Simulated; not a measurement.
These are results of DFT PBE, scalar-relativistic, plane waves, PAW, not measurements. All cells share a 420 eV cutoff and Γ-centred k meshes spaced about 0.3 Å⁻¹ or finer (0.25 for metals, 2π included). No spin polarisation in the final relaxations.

Temperature and zero-point effects are left out. All come from trial cells, and lower structures may exist.

**Question.** Which of these relaxed structures of Ga₂As₅ is the lowest in energy?
A.

```xyz
7
Lattice="1.9232 1.1104 11.6533 -1.9232 1.1104 11.6533 0.0000 -2.2208 11.6533" Properties=species:S:1:pos:R:3 pbc="T T T"
Ga    0.0000    0.0000   24.7260
Ga    0.0000    0.0000   10.2340
As    0.0000    0.0000   15.0850
As    0.0000    0.0000   19.8749
As    0.0000    0.0000    0.0000
As    0.0000    0.0000    4.7502
As    0.0000    0.0000   30.2097
```

B.

```xyz
14
Lattice="3.9627 0.0000 0.0000 -1.9813 3.4318 0.0000 0.0000 0.0000 25.8279" Properties=species:S:1:pos:R:3 pbc="T T T"
Ga    0.0000    2.2879    3.2138
Ga    1.9813    1.1439   22.6142
Ga    0.0000    2.2879    7.5718
Ga    1.9813    1.1439   18.2562
As    0.0000    0.0000    3.9857
As    0.0000    2.2879    0.5872
As    0.0000    0.0000   21.8422
As    1.9813    1.1439   25.2407
As    1.9813    1.1439    6.7821
As    0.0000    2.2879   10.2233
As    1.9813    1.1439   11.4655
As    0.0000    2.2879   19.0459
As    1.9813    1.1439   15.6046
As    0.0000    2.2879   14.3624
```

C.

```xyz
14
Lattice="3.9583 0.0000 0.0000 -1.9791 3.4280 0.0000 0.0000 0.0000 25.1868" Properties=species:S:1:pos:R:3 pbc="T T T"
Ga    1.9791    1.1427   22.0732
Ga    0.0000    0.0000   18.6651
Ga    0.0000    2.2853    3.1136
Ga    0.0000    0.0000    6.5217
As    0.0000    0.0000   14.9815
As    0.0000    2.2853   13.7168
As    0.0000    0.0000   21.2506
As    0.0000    2.2853   17.7467
As    1.9791    1.1427   24.6752
As    0.0000    0.0000    3.9362
As    1.9791    1.1427    7.4400
As    0.0000    2.2853    0.5116
As    0.0000    0.0000   10.2053
As    1.9791    1.1427   11.4700
```

D.

```xyz
14
Lattice="3.9310 0.0000 0.0000 -1.9655 3.4043 0.0000 0.0000 0.0000 25.1442" Properties=species:S:1:pos:R:3 pbc="T T T"
Ga    0.0000    0.0000   22.1442
Ga    0.0000    2.2696   18.7515
Ga    0.0000    2.2696    3.7690
Ga    1.9655    1.1348    0.3834
As    1.9655    1.1348   13.7465
As    0.0000    2.2696   15.0238
As    0.0000    2.2696   21.2684
As    1.9655    1.1348   17.7286
As    0.0000    0.0000   24.6626
As    1.9655    1.1348    2.9059
As    0.0000    2.2696    6.3159
As    0.0000    0.0000    7.5073
As    0.0000    2.2696   10.2659
As    0.0000    0.0000   11.5366
```

**Answer.** D. It has space group P3m1 (No. 156); the next, C, with space group P-3m1 (No. 164), lies 57 meV/atom higher. Counting As atoms around Ga (those within 1.25 times the shortest such distance or 1.15 times the sum of covalent radii, 1.27 where that leaves under three), the lowest and the next both have Ga 4. The lowest and the next both hold As–As nets.

Weakly bound directions are ill-defined at this level, which has no dispersion term (P3m1, P-3m1 at 24.4 Å³/atom, R-3m, P-3m1 at 25.1 Å³/atom), and this can change margins and order among such cells. In R-3m an odd number of electrons in the primitive cell allows no gap without spin; a larger cell or a magnetic state could open one. A magnetic state wasn't ruled out in cells without spin, among them R-3m. Cells relaxed within their symmetry can be saddle points. Some structure types and database cells were kept out of the candidates from the start, so a known form may be missing.

Time and hardware: 8 of the runs behind this (PBE cell relaxation; inputs of 7 to 14 atoms) took 80 s to 20 min of wall time each (median 4.8 min), on one thread of AMD EPYC 7R43 (Zen 3). Launch command: `dft run input.yaml --threads 1 --pin off --max-ram 2560MiB --backend cpu --events-out ev --progress --plain --runs-dir out`. The hosts were shared, and the program was a development build.
